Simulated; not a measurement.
Computed with DFT PBE, scalar-relativistic, plane waves, PAW. All cells share a 420 eV cutoff and Γ-centred k meshes spaced at most about 0.3 Å⁻¹ (about 0.25 or finer for metals, 2π included). No spin polarisation.

These are static total energies at zero pressure.

Problem. Which of these relaxed structures of ScIn3N2 is the lowest in energy?
A.

```
CELL_PARAMETERS angstrom
6.09815 0.00000 0.00000
-3.04907 5.28115 0.00000
0.00000 0.00000 3.30888
ATOMIC_POSITIONS crystal
Sc 0.00000 0.00000 0.00000
In 0.50000 0.50000 0.50000
In 0.00000 0.50000 0.50000
In 0.50000 0.00000 0.50000
N 0.33333 0.66667 0.00000
N 0.66667 0.33333 0.00000
```

B.

```
CELL_PARAMETERS angstrom
3.38300 0.00000 0.00000
-1.69150 2.92976 0.00000
0.00000 0.00000 11.58602
ATOMIC_POSITIONS crystal
Sc 0.33333 0.66667 0.76767
In 0.66667 0.33333 0.52131
In 0.66667 0.33333 0.00517
In 0.33333 0.66667 0.24308
N 0.00000 0.00000 0.70827
N 0.00000 0.00000 0.11677
```

C.

```
CELL_PARAMETERS angstrom
3.12573 0.00000 0.00000
0.00000 3.12573 0.00000
0.00000 0.00000 11.51892
ATOMIC_POSITIONS crystal
Sc 0.50000 0.50000 0.09156
In 0.00000 0.00000 0.56491
In 0.00000 0.00000 0.30703
In 0.50000 0.50000 0.81499
N 0.00000 0.00000 0.10353
N 0.50000 0.50000 0.61799
```

Solution. C. The next of these, B, lies 19 meV/atom higher. Forms: C P4mm; B P3m1; A P6/mmm. Counting N atoms around In and Sc (those within 1.25 times the shortest such distance or 1.15 times the sum of covalent radii; the shortest distance is added where it is long for a bond; a slash parts the counts of unlike sites): C has Sc 4, In 1/4; B has Sc 3, In 3/3 from 2.9 Å; A has Sc 6 from 3.5 Å, In 4. All come from invented guesses. The lowest form computed isn't among them: it has space group P-3m1 (No. 164), 17.8 Å³/atom and lies 191 meV/atom below the best shown.

The k mesh leaves some 4 meV/atom of noise in the energy of each metallic cell. Weakly bound directions are ill-defined at this level, which has no dispersion term (P3m1), and this can change margins and order among such cells. Cells relaxed within their symmetry can be saddle points. Some structure types and database cells were kept out of the candidates from the start, so a known form may be missing.
